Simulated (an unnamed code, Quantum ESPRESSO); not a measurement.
# Nb(100), 5 layers against a metal electrode, part 5 of 6

Aim: potential against charge for Nb(100), 5 layers facing a metal electrode, and the capacitance that follows.

Quantum ESPRESSO 7.5; plane-wave DFT, PBEsol, GBRV ultrasoft pseudopotentials; geometry by the unnamed code with PAW datasets.

So far. Step 8 (Ground state: charge 0.0653 e): The electrode's potential over the Fermi level goes from 6.418 to 9.265 eV, the far face's from 3.836 to 3.839 eV. Step 8 (Ground state: charge 0.0653 e): Gauss's law asks for a slope of 180.95 q/A = 1.085 eV/Å in the gap; the run gives 1.089.

## 10. Ground state: constant Fermi level -4.5 eV

GC-SCF turns the question round: the Fermi level is set (gcscf_mu, against the electrode) and the charge is found.

Contents of mu0.in:

```
&control
  prefix = 'mu0'
  outdir = './out'
  pseudo_dir = './pseudo'
  calculation = 'scf'
  tprnfor = .true.
/
&system
  ibrav = 0
  nat = 5
  ntyp = 1
  ecutwfc = 40
  ecutrho = 200
  occupations = 'smearing'
  smearing = 'mv'
  degauss = 0.02
  assume_isolated = 'esm'
  esm_bc = 'bc3'
  lgcscf = .true.
  gcscf_mu = -4.5
  gcscf_conv_thr = 0.001
/
&electrons
  conv_thr = 1e-09
  mixing_beta = 0.2
  electron_maxstep = 160
  mixing_mode = 'TF'
  diagonalization = 'rmm-davidson'
  diago_rmm_conv = .false.
  diago_full_acc = .true.
/
ATOMIC_SPECIES
  Nb  92.9064  nb_pbesol_v1.uspp.F.UPF
CELL_PARAMETERS angstrom
  3.30000000000000 0.00000000000000 0.00000000000000
  0.00000000000000 3.30000000000000 0.00000000000000
  0.00000000000000 0.00000000000000 21.60000000000000
ATOMIC_POSITIONS crystal
  Nb  0.000000000000 0.000000000000 -0.125795192274
  Nb  0.500000000000 0.500000000000 -0.049406303374
  Nb  0.000000000000 0.000000000000 0.026982585526
  Nb  0.500000000000 0.500000000000 0.105443151406
  Nb  -0.000000000000 0.000000000000 0.172091488570
K_POINTS automatic
  8 8 1 0 0 0
```

Run with:

```console
$ OMP_NUM_THREADS=1 mpirun -n 4 pw.x -nk 4 -in mu0.in > mu0.out
```

What it wrote:

```text
[banner, memory and clock lines left out]
Program PWSCF v.7.5 starts
[citation notice left out]

[...]
Message from routine iosys:
[...]
Message from routine setup:
[...]
bravais-lattice index     =            0
     lattice parameter (alat)  =       6.2361  a.u.
     unit-cell volume          =    1587.3702 (a.u.)^3
     number of atoms/cell      =            5
     number of atomic types    =            1
     number of electrons       =        65.00
     number of Kohn-Sham states=           40
     kinetic-energy cutoff     =      40.0000  Ry
     charge density cutoff     =     200.0000  Ry
     scf convergence threshold =      1.0E-09
     mixing beta               =       0.2000
     number of iterations used =            8  TF        mixing
     Exchange-correlation= SLA  PW   PSX  PSC
                           (   1   4  10   8   0   0   0)

     Effective Screening Medium Method
     Boundary Conditions: Vacuum-Slab-Metal
     total charge in unit cell        =   0.0000
     grid points for fit at edges     =        4

     >>>>> Grand-Canonical SCF is activated <<<<<
     Initial Total Charge  =     0.000000 e
     Target Fermi Energy   =    -4.500000 eV
     Thr. of Fermi Energy  =     0.001000 eV
     Wave-shift of Kerker  =     0.400000 bohr^-1
     Wave-shift of Hartree =     1.500000 bohr^-1
     Mixing Rate of Fermi  =     0.050000

[...]
PseudoPot. # 1 for Nb read from file:
     ./pseudo/nb_pbesol_v1.uspp.F.UPF
     Pseudo is Ultrasoft + core correction, Zval = 13.0
     Generated by new atomic code, or converted to UPF format
     Using radial grid of  887 points,  6 beta functions with:
                l(1) =   0
                l(2) =   0
                l(3) =   1
                l(4) =   1
                l(5) =   2
                l(6) =   2
     Q(r) pseudized with  6 coefficients,  rinner =    1.000   1.000   1.000
                                                       1.000   1.000

     atomic species   valence    mass     pseudopotential
     Nb               13.00    92.90640     Nb( 1.00)

      8 Sym. Ops. (no inversion) found

[...]
number of k points=    15  Marzari-Vanderbilt smearing, width (Ry)=  0.0200
[...]
Dense  grid:    75683 G-vectors     FFT dimensions: (  30,  30, 192)

     Smooth grid:    54293 G-vectors     FFT dimensions: (  25,  25, 180)

     Check: negative core charge=   -0.000001

     Initial potential from superposition of free atoms

     starting charge      64.9876, renormalised to      65.0000

     negative rho (up, down):  3.856E-03 0.000E+00
     Starting wfcs are   65 randomized atomic wfcs

     Self-consistent Calculation

     iteration #  1     ecut=    40.00 Ry     beta= 0.20
     Davidson diagonalization with overlap
     ethr =  1.00E-05,  avg # of iterations = 31.5

     negative rho (up, down):  3.647E-03 0.000E+00

     total energy              =    -589.48268192 Ry
     estimated scf accuracy    <       0.47818260 Ry

     total charge of GC-SCF    =      -0.00656432 e
     the Fermi energy          =      -6.44029058 eV
                        (error :       1.94029058 eV)

     iteration #  2     ecut=    40.00 Ry     beta= 0.20
[...]
negative rho (up, down):  3.427E-03 0.000E+00

[...]
total energy              =    -589.42353725 Ry
     estimated scf accuracy    <       0.19219444 Ry

     total charge of GC-SCF    =      -0.01102077 e
     the Fermi energy          =      -5.25871907 eV
                        (error :       0.75871907 eV)

     iteration #  3     ecut=    40.00 Ry     beta= 0.20
     RMM-DIIS diagonalization
     c_bands:  1 eigenvalues not converged
[...]
negative rho (up, down):  3.084E-03 0.000E+00

[...]
total energy              =    -589.34006815 Ry
     estimated scf accuracy    <       0.10461382 Ry

     total charge of GC-SCF    =      -0.00712210 e
     the Fermi energy          =      -4.34622909 eV
                        (error :       0.15377091 eV)

     iteration #  4     ecut=    40.00 Ry     beta= 0.20
     RMM-DIIS diagonalization
[...]
negative rho (up, down):  2.981E-03 0.000E+00

[...]
total energy              =    -589.33676304 Ry
     estimated scf accuracy    <       0.07770737 Ry

     total charge of GC-SCF    =      -0.00881868 e
     the Fermi energy          =      -5.08015211 eV
                        (error :       0.58015211 eV)

     iteration #  5     ecut=    40.00 Ry     beta= 0.20
[...]
negative rho (up, down):  2.771E-03 0.000E+00

[...]
total energy              =    -589.32123197 Ry
     estimated scf accuracy    <       0.02574921 Ry

     total charge of GC-SCF    =      -0.00779566 e
     the Fermi energy          =      -4.23798376 eV
                        (error :       0.26201624 eV)

     iteration #  6     ecut=    40.00 Ry     beta= 0.20
     RMM-DIIS diagonalization
[...]
negative rho (up, down):  2.728E-03 0.000E+00

[...]
total energy              =    -589.33541356 Ry
     estimated scf accuracy    <       0.07048756 Ry

     total charge of GC-SCF    =      -0.00274339 e
     the Fermi energy          =      -4.09956701 eV
                        (error :       0.40043299 eV)

[...]
iteration # 38     ecut=    40.00 Ry     beta= 0.20
     RMM-DIIS diagonalization
[...]
negative rho (up, down):  3.952E-03 0.000E+00

[...]
total energy              =    -589.35653620 Ry
     estimated scf accuracy    <          7.2E-09 Ry

     total charge of GC-SCF    =       0.00985547 e
     the Fermi energy          =      -4.50016161 eV
                        (error :       0.00016161 eV)

     iteration # 39     ecut=    40.00 Ry     beta= 0.20
     RMM-DIIS diagonalization
[...]
negative rho (up, down):  3.976E-03 0.000E+00

[...]
total energy              =    -589.35654898 Ry
     estimated scf accuracy    <          1.3E-09 Ry

     total charge of GC-SCF    =       0.00987116 e
     the Fermi energy          =      -4.49994596 eV
                        (error :       0.00005404 eV)

     iteration # 40     ecut=    40.00 Ry     beta= 0.20
[...]
negative rho (up, down):  3.985E-03 0.000E+00

[...]
total energy              =    -589.35656878 Ry
     estimated scf accuracy    <          1.1E-09 Ry

     total charge of GC-SCF    =       0.00987761 e
     the Fermi energy          =      -4.49997983 eV
                        (error :       0.00002017 eV)

     iteration # 41     ecut=    40.00 Ry     beta= 0.20
     RMM-DIIS diagonalization
[...]
negative rho (up, down):  3.984E-03 0.000E+00

[...]
End of self-consistent calculation

          k = 0.0000 0.0000 0.0000 (  6747 PWs)   bands (ev):

   -59.4430 -59.2652 -58.8330 -58.6279 -58.4736 -35.6211 -35.4965 -35.4451
   -35.4451 -35.3669 -35.3669 -35.1392 -34.9286 -34.9286 -34.7944 -34.5218
   -34.5218 -34.4065 -34.2769 -34.2769 -10.0387  -8.7835  -8.2060  -7.9175
    -7.4330  -7.4191  -7.0528  -5.8040  -4.4031  -4.2962  -4.2962  -4.2766
    -4.2392  -4.0935  -4.0935  -3.6731  -3.6073  -3.6073  -3.5736  -2.2468

          k = 0.0000 0.1250 0.0000 (  6769 PWs)   bands (ev):

   -59.4381 -59.2569 -58.8221 -58.6309 -58.4812 -35.6318 -35.5354 -35.4960
   -35.4303 -35.4185 -35.3417 -35.0937 -35.0341 -34.9145 -34.6983 -34.5874
   -34.5344 -34.3615 -34.3059 -34.3039  -9.7383  -8.5611  -7.9947  -7.7095
    -7.3781  -7.3378  -6.8560  -5.7600  -4.8199  -4.7880  -4.6392  -4.4776
    -4.2832  -4.1337  -3.9930  -3.8626  -3.5611  -2.9283  -2.8745  -2.7853

[...]
the Fermi energy is    -4.5000 ev

!    total energy              =    -589.35663539 Ry
     estimated scf accuracy    <          2.3E-10 Ry

!    total charge of GC-SCF    =       0.00988188 e
     smearing contrib. (-TS)   =       0.00154204 Ry
     internal energy E=F+TS    =    -589.35817742 Ry

     The total energy is F=E-TS. E is the sum of the following terms:
     one-electron contribution =  -45988.82396827 Ry
     hartree contribution      =   22974.80720586 Ry
     xc contribution           =     -91.16396072 Ry
     ewald contribution        =   22515.82581408 Ry
     pot.stat. contrib. (-muN) =      -0.00326837 Ry

     convergence has been achieved in  41 iterations

     negative rho (up, down):  3.984E-03 0.000E+00

     Forces acting on atoms (cartesian axes, Ry/au):

     atom    1 type  1   force =     0.00000000    0.00000000    0.06609935
     atom    2 type  1   force =     0.00000000    0.00000000   -0.04987965
     atom    3 type  1   force =     0.00000000    0.00000000    0.00052907
     atom    4 type  1   force =     0.00000000    0.00000000    0.00254618
     atom    5 type  1   force =     0.00000000    0.00000000   -0.01959459

     Total force =     0.085134     Total SCF correction =     0.000380

[...]
```

This step gave:

| Property | Result |
| --- | --- |
| Fermi energy | -4.5 eV |
| charge found by GC-SCF | 0.009882 e |
| vacuum line at the lower end of the cell, over the Fermi level | 3.836 eV |
| slope of the potential above | 0.1649 eV/Å |
| vacuum line at the upper end of the cell, over the Fermi level | 4.500 eV |

The potential energy, planar mean oscillates, so the rows of the table below give means over windows of 1.68 Å about each position, cut where the curve ends. Its maxima inside the range that stand out by 2 % of the span (Å: eV): -1.9: -6.40, -0.2: -6.50, 1.5: -5.82, 3.0: -10.4. Its minima: -2.7: -21.5, -1.0: -21.0, 0.6: -21.3, 2.2: -21.2, 3.7: -21.7.

Electrostatic potential energy of an electron; zero at the Fermi level. Potential energy, planar mean against z; means over each step:

```
z (Å)  potential energy, planar mean (eV)
-9.96                                3.84
-8.28                                3.84
-6.60                                3.82
-4.92                                3.25
-3.24                               -9.98
-1.56                               -13.8
 0.12                               -13.8
 1.80                               -13.4
 3.48                               -15.3
 5.16                               0.948
 6.84                                3.78
 8.52                                4.12
10.20                                4.37
```

Gauss's law asks for a slope of 180.95 q/A = 0.164 eV/Å in the gap; the run gives 0.165.

## 11. Self-consistent run: constant Fermi level -5.5 eV

mu1.in, as its differences from the input of step 10:

```diff
@@ -1,3 +1,3 @@
 &control
-  prefix = 'mu0'
+  prefix = 'mu1'
   outdir = './out'
@@ -19,3 +19,3 @@
   lgcscf = .true.
-  gcscf_mu = -4.5
+  gcscf_mu = -5.5
   gcscf_conv_thr = 0.001
```

Run with:

```console
$ OMP_NUM_THREADS=1 mpirun -n 4 pw.x -nk 4 -in mu1.in > mu1.out
```

What it wrote:

```text
[banner, memory and clock lines left out]
Program PWSCF v.7.5 starts
[...]
Message from routine iosys:
[...]
Message from routine setup:
[...]
number of electrons       =        65.00
     number of Kohn-Sham states=           40
     kinetic-energy cutoff     =      40.0000  Ry
     charge density cutoff     =     200.0000  Ry
[...]
number of k points=    15  Marzari-Vanderbilt smearing, width (Ry)=  0.0200
[...]
Dense  grid:    75683 G-vectors     FFT dimensions: (  30,  30, 192)
[...]
negative rho (up, down):  3.856E-03 0.000E+00
     Starting wfcs are   65 randomized atomic wfcs
[...]
negative rho (up, down):  3.645E-03 0.000E+00
[...]
estimated scf accuracy    <       0.47919362 Ry
[...]
the Fermi energy          =      -6.49029058 eV
[...]
negative rho (up, down):  3.422E-03 0.000E+00
[...]
estimated scf accuracy    <       0.19444383 Ry
[...]
the Fermi energy          =      -5.75602319 eV
[...]
negative rho (up, down):  3.186E-03 0.000E+00
[...]
estimated scf accuracy    <       0.10530763 Ry
[...]
the Fermi energy          =      -5.05513304 eV
[...]
negative rho (up, down):  2.963E-03 0.000E+00
[...]
estimated scf accuracy    <       0.09557203 Ry
[...]
the Fermi energy          =      -6.05887218 eV
[...]
negative rho (up, down):  2.806E-03 0.000E+00
[...]
estimated scf accuracy    <       0.03715821 Ry
[...]
the Fermi energy          =      -5.18805856 eV
[...]
negative rho (up, down):  2.692E-03 0.000E+00
[...]
estimated scf accuracy    <       0.01851433 Ry
[...]
the Fermi energy          =      -5.17034734 eV
[...]
negative rho (up, down):  2.601E-03 0.000E+00
[...]
estimated scf accuracy    <       0.00393407 Ry
[...]
the Fermi energy          =      -5.59082703 eV
[...]
negative rho (up, down):  2.473E-03 0.000E+00
[...]
estimated scf accuracy    <       0.00163951 Ry
[...]
the Fermi energy          =      -5.45193750 eV
[...]
negative rho (up, down):  2.244E-03 0.000E+00
[...]
estimated scf accuracy    <       0.00441347 Ry
[...]
the Fermi energy          =      -5.39006046 eV
[...]
negative rho (up, down):  2.182E-03 0.000E+00
[...]
estimated scf accuracy    <       0.00030529 Ry
[...]
the Fermi energy          =      -5.40796207 eV
[...]
negative rho (up, down):  2.107E-03 0.000E+00
[...]
estimated scf accuracy    <       0.00025774 Ry
[...]
the Fermi energy          =      -5.41437992 eV
[...]
negative rho (up, down):  1.802E-03 0.000E+00
[...]
estimated scf accuracy    <       0.00010635 Ry
[...]
the Fermi energy          =      -5.43436644 eV
[...]
negative rho (up, down):  1.775E-03 0.000E+00
[...]
estimated scf accuracy    <       0.00005771 Ry
[...]
the Fermi energy          =      -5.48433256 eV
[...]
negative rho (up, down):  1.705E-03 0.000E+00
[...]
estimated scf accuracy    <       0.00002145 Ry
[...]
the Fermi energy          =      -5.46235460 eV
[...]
negative rho (up, down):  1.664E-03 0.000E+00
[...]
estimated scf accuracy    <       0.00002791 Ry
[...]
the Fermi energy          =      -5.46802119 eV
[...]
negative rho (up, down):  1.638E-03 0.000E+00
[...]
estimated scf accuracy    <       0.00001304 Ry
[...]
the Fermi energy          =      -5.47401394 eV
[...]
negative rho (up, down):  1.614E-03 0.000E+00
[...]
estimated scf accuracy    <       0.00000894 Ry
[...]
the Fermi energy          =      -5.47820749 eV
[...]
negative rho (up, down):  1.647E-03 0.000E+00
[...]
estimated scf accuracy    <       0.00001304 Ry
[...]
the Fermi energy          =      -5.48255086 eV
[...]
negative rho (up, down):  1.742E-03 0.000E+00
[...]
estimated scf accuracy    <       0.00000417 Ry
[...]
the Fermi energy          =      -5.48438277 eV
[...]
negative rho (up, down):  1.911E-03 0.000E+00
[...]
estimated scf accuracy    <       0.00000193 Ry
[...]
the Fermi energy          =      -5.48705136 eV
[...]
negative rho (up, down):  2.145E-03 0.000E+00
[...]
estimated scf accuracy    <       0.00000258 Ry
[...]
the Fermi energy          =      -5.48960110 eV
[...]
negative rho (up, down):  2.163E-03 0.000E+00
[...]
estimated scf accuracy    <       0.00000163 Ry
[...]
the Fermi energy          =      -5.49001123 eV
[...]
negative rho (up, down):  2.370E-03 0.000E+00
[...]
estimated scf accuracy    <       0.00000070 Ry
[...]
the Fermi energy          =      -5.49003307 eV
[...]
negative rho (up, down):  2.776E-03 0.000E+00
[...]
estimated scf accuracy    <       0.00000038 Ry
[...]
the Fermi energy          =      -5.49189864 eV
[...]
negative rho (up, down):  3.052E-03 0.000E+00
[...]
estimated scf accuracy    <       0.00000024 Ry
[...]
the Fermi energy          =      -5.49359479 eV
[...]
negative rho (up, down):  3.295E-03 0.000E+00
[...]
estimated scf accuracy    <       0.00000022 Ry
[...]
the Fermi energy          =      -5.49506835 eV
[...]
negative rho (up, down):  3.433E-03 0.000E+00
[...]
estimated scf accuracy    <       0.00000022 Ry
[...]
the Fermi energy          =      -5.49633236 eV
[...]
negative rho (up, down):  3.695E-03 0.000E+00
[...]
estimated scf accuracy    <       0.00000008 Ry
[...]
the Fermi energy          =      -5.49704501 eV
[...]
negative rho (up, down):  3.793E-03 0.000E+00
[...]
estimated scf accuracy    <       0.00000010 Ry
[...]
the Fermi energy          =      -5.49862250 eV
[...]
negative rho (up, down):  3.916E-03 0.000E+00
[...]
estimated scf accuracy    <       0.00000003 Ry
[...]
the Fermi energy          =      -5.49913941 eV
[...]
negative rho (up, down):  3.977E-03 0.000E+00
[...]
estimated scf accuracy    <       0.00000003 Ry
[...]
the Fermi energy          =      -5.49956405 eV
[...]
negative rho (up, down):  4.007E-03 0.000E+00
[...]
estimated scf accuracy    <       0.00000002 Ry
[...]
the Fermi energy          =      -5.49967025 eV
[...]
negative rho (up, down):  4.028E-03 0.000E+00
[...]
estimated scf accuracy    <       0.00000001 Ry
[...]
the Fermi energy          =      -5.49997378 eV
[...]
negative rho (up, down):  4.020E-03 0.000E+00
[...]
estimated scf accuracy    <          6.1E-09 Ry
[...]
the Fermi energy          =      -5.49994154 eV
[...]
negative rho (up, down):  4.023E-03 0.000E+00
[...]
estimated scf accuracy    <          3.4E-09 Ry
[...]
the Fermi energy          =      -5.49993398 eV
[...]
negative rho (up, down):  4.037E-03 0.000E+00
[...]
estimated scf accuracy    <          7.3E-09 Ry
[...]
the Fermi energy          =      -5.49987718 eV
[...]
negative rho (up, down):  4.065E-03 0.000E+00
[...]
estimated scf accuracy    <          2.9E-09 Ry
[...]
the Fermi energy          =      -5.49990949 eV
[...]
negative rho (up, down):  4.087E-03 0.000E+00
[...]
estimated scf accuracy    <          1.2E-09 Ry
[...]
the Fermi energy          =      -5.49997235 eV
[...]
negative rho (up, down):  4.084E-03 0.000E+00
[...]
the Fermi energy is    -5.5001 ev
!    total energy              =    -589.35778426 Ry
     estimated scf accuracy    <          5.2E-10 Ry
!    total charge of GC-SCF    =       0.02188490 e
     smearing contrib. (-TS)   =       0.00159011 Ry
     internal energy E=F+TS    =    -589.35937436 Ry
[...]
one-electron contribution =  -45984.05937867 Ry
     hartree contribution      =   22970.04336343 Ry
     xc contribution           =     -91.16032639 Ry
     ewald contribution        =   22515.82581408 Ry
[...]
convergence has been achieved in  39 iterations
     negative rho (up, down):  4.084E-03 0.000E+00
[...]
Total force =     0.085048     Total SCF correction =     0.000592
[...]
```

Read from the output:

```
Fermi energy                                                   : -5.500 eV
charge found by GC-SCF                                         : 0.02188 e
vacuum line at the lower end of the cell, over the Fermi level : 3.840 eV
slope of the potential above                                   : 0.3651 eV/Å
vacuum line at the upper end of the cell, over the Fermi level : 5.501 eV
```

Gauss's law asks for a slope of 180.95 q/A = 0.364 eV/Å in the gap; the run gives 0.365.

(Continued in part 6 of 6.)

[Logs are printed without paths, hosts, clocks, repeated set-up lines and the standing remarks that a program may print on its own settings, such as how far it seeks lower states.]

[Hosts, paths, dates, database ids (printed as entryN), source tags and the programs' standing remarks are cut or masked in the printed files.]

[Maps of the electrostatic potential energy from the unnamed code leave out the sawtooth potential of an applied field or a dipole correction, so their vacuum need not be flat; planar profiles and work functions include it.]
